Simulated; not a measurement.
**Structure search for NbIn2Se3**

The calculation used an electronic-structure code, DFT PBE, scalar-relativistic, plane waves, PAW. All cells share a 420 eV cutoff and Γ-centred k meshes spaced at most about 0.3 Å⁻¹ (about 0.25 or finer for metals, 2π included). Spin is collinear in cells that carry moments; the others ran without spin or lost their moments.

Energies over the elements count from the elements' standard structures at the same level, with no fitted energy shifts.

These are static total energies at zero pressure. The comparison covers the computed candidates alone. Weakly bound directions are ill-defined at this level, which has no dispersion term (P-3m1), and this can change margins and order among such cells. In P-3m1, P4/mmm, P6/mmm at 38.6 Å³/atom an odd number of electrons in the primitive cell allows no gap without spin; a larger cell or a magnetic state could open one. A magnetic state wasn't ruled out in cells without spin, among them P-3m1, P4/mmm, P6/mmm at 38.6 Å³/atom. The reference form of Se is held partly by dispersion forces, which this level lacks. Another magnetic order may lie lower.

Invented guesses were relaxed alike, and ends that match in structure, energy and magnetic state were merged. ΔE counts from the first row. Coordination counts Se atoms around In and Nb (those within 1.25 times the shortest such distance or 1.15 times the sum of covalent radii; the shortest distance is added where it is long for a bond). The ends were matched against large subsets of the Crystallography Open Database and the Materials Project, so a missing match doesn't prove that a structure is unreported.

```tsv
#	reached from	type and space group	atoms	Å³/atom	coordination	ΔE (meV/atom)	gap on mesh (eV)	moments	in databases
1	random cell	P-3m1 (No. 164)	6	26.4	Nb 6, In 3	0	0.00	none	no match
2	random cell	P4/mmm (No. 123)	6	50.6	Nb 2, In 4 from 3.7 Å	680	0.00	none	no match
3	random cell	P6/mmm (No. 191)	6	38.6	Nb 6, In 6 from 4.0 Å	861	0.00	none	no match
4	LaGe2Ir3 type (P6/mmm)	P6/mmm (No. 191)	6	28.2	Nb 12 from 4.1 Å, In 6	1070	0.00	parallel, 3.2 μB	no match
```

The lowest: Space group P-3m1 (No. 164), trigonal, a = 3.652 Å, c = 13.731 Å. Nb has 6 Se at 2.65 Å; In has 3 Se at 2.89 Å; Se on a site of symmetry 3m is surrounded by 3 Nb at 2.65 Å; Se on a site of symmetry -3m has 6 In at 2.89 Å and 6 Se at 3.65 Å. Its energy over the elements is −0.48 eV/atom. It lies below the elements, which doesn't yet make it stable against other compounds or structures. An observed structure of this formula, if there is one, may be missing.

```cif
data_structure
_symmetry_space_group_name_H-M 'P-3m1'
_symmetry_Int_Tables_number 164
_cell_length_a 3.6519
_cell_length_b 3.6519
_cell_length_c 13.7312
_cell_angle_alpha 90.000
_cell_angle_beta 90.000
_cell_angle_gamma 120.000
_cell_volume 158.59
loop_
_atom_site_label
_atom_site_type_symbol
_atom_site_symmetry_multiplicity
_atom_site_Wyckoff_symbol
_atom_site_fract_x
_atom_site_fract_y
_atom_site_fract_z
_atom_site_occupancy
Nb1 Nb 1 b 0.00000 0.00000 0.50000 1
In1 In 2 d 0.33333 0.66667 0.14360 1
Se1 Se 2 d 0.33333 0.66667 0.61689 1
Se2 Se 1 a 0.00000 0.00000 0.00000 1
```

The second: Space group P4/mmm (No. 123), tetragonal, a = 5.587 Å, c = 9.732 Å. Nb is surrounded by 2 Se at 2.40 Å and 4 In at 2.79 Å; In is surrounded by 2 Nb at 2.79 Å; Se on a site of symmetry 4/mmm is surrounded by 2 Se at 2.47 Å; around Se on a site of symmetry 4mm lie 1 Nb at 2.40 Å and 1 Se at 2.47 Å. Counting Se atoms around In and Nb, the first has Nb 6, In 3 and the second has Nb 2, In 4 from 3.7 Å. The second holds Se–Se units of three or more atoms (shortest 2.47 Å); in the first the shortest Se–Se distance is 3.65 Å. Shaken at random and relaxed again, row 1 came back. Cells without such a test can be saddle points. Some candidate types were left out of the draw beforehand, so a known form may be missing.
